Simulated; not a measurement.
Computed with DFT PBE, scalar-relativistic, plane waves, PAW. Settings: cutoff 420 eV, Γ-centred meshes spaced at most about 0.3 Å⁻¹ (2π included), Gaussian smearing. No spin polarisation.

Each guess is relaxed in cell and atoms at zero pressure, on a coarse mesh first where it starts far from rest and then on a converged one. The steps can't lower the symmetry of the start, but it can rise. Energies are static (0 K, no zero-point motion).

Two unrelaxed guesses for ScGa2N3:

A.

```xyz
6
Lattice="-1.7204 1.7204 7.2988 1.7204 -1.7204 7.2988 1.7204 1.7204 -7.2988" Properties=species:S:1:pos:R:3 pbc="T T T"
Sc    0.0000    0.0000    0.0000
Ga    0.0000    0.0000    9.7318
Ga    0.0000    0.0000    4.8658
N     0.0000    0.0000   12.1647
N     0.0000    0.0000    7.2988
N     0.0000    0.0000    2.4330
```

B.

```xyz
6
Lattice="-1.7204 1.7204 7.2988 1.7204 -1.7204 7.2988 1.7204 1.7204 -7.2988" Properties=species:S:1:pos:R:3 pbc="T T T"
Sc    0.0000    0.0000    7.2988
Ga    0.0000    0.0000   12.1647
Ga    0.0000    0.0000    2.4330
N     1.7204    0.0000    6.0824
N     1.7204    0.0000    1.2164
N     0.0000    1.7204    3.6494
```

Question: Which guess leads to the lower structure, and by how much?

Answer: B ends lower, by 187 meV/atom. A: I4/mmm at 14.4 Å³/atom → I4/mmm at 10.4 Å³/atom; B: I-4m2 at 14.4 Å³/atom → I-4m2 at 12.7 Å³/atom. Counting N atoms around Ga and Sc (those within 1.25 times the shortest such distance or 1.15 times the sum of covalent radii), the end of A has Sc 6, Ga 6 and the end of B has Sc 4, Ga 4. End of A. Conventional cell: a = 3.127 Å, c = 12.798 Å. Sc has 6 N at 2.20–2.21 Å, 8 Ga at 3.10 Å and 4 Sc at 3.13 Å; Ga is surrounded by 1 N at 2.03 Å, 5 N at 2.17–2.21 Å, 8 Ga at 3.03–3.13 Å and 4 Sc at 3.10 Å; around N on a site of symmetry 4mm lie 1 Ga at 2.03 Å, 1 Sc at 2.20 Å and 4 Ga at 2.21 Å; 1 more site not described. End of B. Conventional cell: a = 3.300 Å, c = 13.992 Å. Sc has 4 N at 2.08 Å; around Ga lie 4 N at 1.99 Å; N on a site of symmetry 2mm is surrounded by 2 Ga at 1.99 Å and 2 Sc at 2.08 Å; 1 more site not described.

Cells without such a test can be saddle points. Shaken at random and relaxed again, the end of B came back.
